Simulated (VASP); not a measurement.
AlCl:

```
Al Cl
1.0
     0.00000    2.84863    2.84863
     2.84863    0.00000    2.84863
     2.84863    2.84863    0.00000
Al Cl
1 1
Direct
  0.50000 0.50000 0.50000
  0.00000 0.00000 0.00000
```

The cell was built by a generator and needn't be a form met in nature.

- Program: VASP 6.6.1
- Task: relaxation of cell and atoms
- Functional: BLYP
- Potentials or basis: VASP PAW PBE potentials, release 64 (Al, Cl)
- Cutoff: 600 eV
- k mesh: 8 × 8 × 8
- Occupations: fermi-dirac, width 0.05 eV
- Spin: no spin polarisation

At the start: pressure 9.3 GPa; volume 23.12 Å³/atom.

**Question.** How do energy, volume and symmetry change on relaxing?

**Answer.** Over 5 steps the energy falls by 194.1 meV/atom and the volume is 31.59 Å³/atom (+36.7 %); space group Fm-3m (No. 225, to 0.05 Å).

The path:
| step | energy change (eV) | largest force (eV/Å) | pressure (GPa) | volume (Å³) |
| --- | --- | --- | --- | --- |
| 1 | 0.0000 | 0.0000 | 9.28 | 46.23 |
| 2 | -0.3341 | 0.0000 | 2.64 | 55.79 |
| 3 | -0.3853 | 0.0000 | 0.51 | 61.28 |
| 4 | -0.3881 | 0.0000 | 0.05 | 62.81 |
| 5 | -0.3881 | 0.0000 | -0.02 | 63.18 |

Final structure:
```xyz
2
Lattice="0.0000 3.1611 3.1611 3.1611 0.0000 3.1611 3.1611 3.1611 0.0000" Properties=species:S:1:pos:R:3 pbc="T T T"
Al    3.1611    3.1611    3.1611
Cl    0.0000    0.0000    0.0000
```

Caveat: the volume moved by over 15 % at a fixed basis, so the end points are rough; the PAW data sets were made with another functional, which shifts forces and pressure a little.

Run time: the BLYP cell relaxation behind this (2 atoms in its input) took 33 s of wall time on one MPI rank of Intel Xeon 6975P-C (Granite Rapids). The command was `mpirun -np 1 vasp_std > vasp.out`. The host was shared, so the time is rough.
